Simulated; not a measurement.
## VIO: reading a single point

```yaml
crystal:
  lattice:
    - [3.79760, 0.00259, 0.02403]
    - [0.00259, 3.80198, 0.00001]
    - [0.05513, 0.00003, 8.69673]
  atoms:
    - { symbol: I, position: [0.24905, 0.28639, 0.65952] }
    - { symbol: I, position: [0.73388, 0.76098, 0.36355] }
    - { symbol: V, position: [0.20935, 0.23269, 0.20677] }
    - { symbol: V, position: [0.75564, 0.75236, 0.79257] }
    - { symbol: O, position: [0.74471, 0.26926, 0.98872] }
    - { symbol: O, position: [0.25251, 0.73419, 0.99139] }
```

The numbers come from plane-wave PAW DFT: PBE, with U_eff = 6.54 eV on V d (all-electron-ortho-atomic projectors), spin-orbit coupling, 420 eV, 5×5×2 (shifted by 0.5, 0, 0 steps) k points, fermi-dirac occupations (width 0.0771 eV). Nothing was relaxed.

Magnetic state (reached from a saved solution, and it need not be the lowest): V3 along (1.00, 0.00, 0.01), V4 along (1.00, 0.00, 0.01).

(1) How large are the moments?

(2) Which atom feels the largest force, and which way?

(3) Metal or insulator?

(4) What does the stress say?

Origin: a cell with some sites substituted, so it need not be a known compound. Caveats: another magnetic order, which this cell may not hold, can open a gap; the k mesh is coarse if the cell is a metal; atoms or cell far from equilibrium; the SCF threshold is loose for a stress.

Answers

(1) V3 2.47, V4 2.44 μB of spin moment in small spheres round the atoms, which read low; net size 4.00 μB a cell.

(2) The largest is on V4: 3.37 eV/Å, components (0.13, -0.39, 3.34). It makes 41° with the line to a nearest neighbour, O5 at 2.51 Å, pointing towards it.

(3) It is a metal, with about 1.6 states/eV a cell as the mean within 0.25 eV of the Fermi level, mostly O p (73 %) and I p (15 %).

(4) The pressure is 0.1 GPa (compression positive), so with the atoms held at these fractions the cell is close to zero pressure; the forces are large, so a full relaxation may end otherwise. The principal stresses -4.7, 2.1, 2.7 GPa differ, so its shape would change too.

Time and hardware: the run behind this (6 atoms in its input) took 79 s (wall time) on 2 threads of Intel Xeon 6975P-C (Granite Rapids). Command: `dft run input.yaml --threads 2 --pin off --max-ram 5120MiB --backend cpu --events-out ev --progress --plain --runs-dir out`. The host was shared with other jobs. The program was a development build.
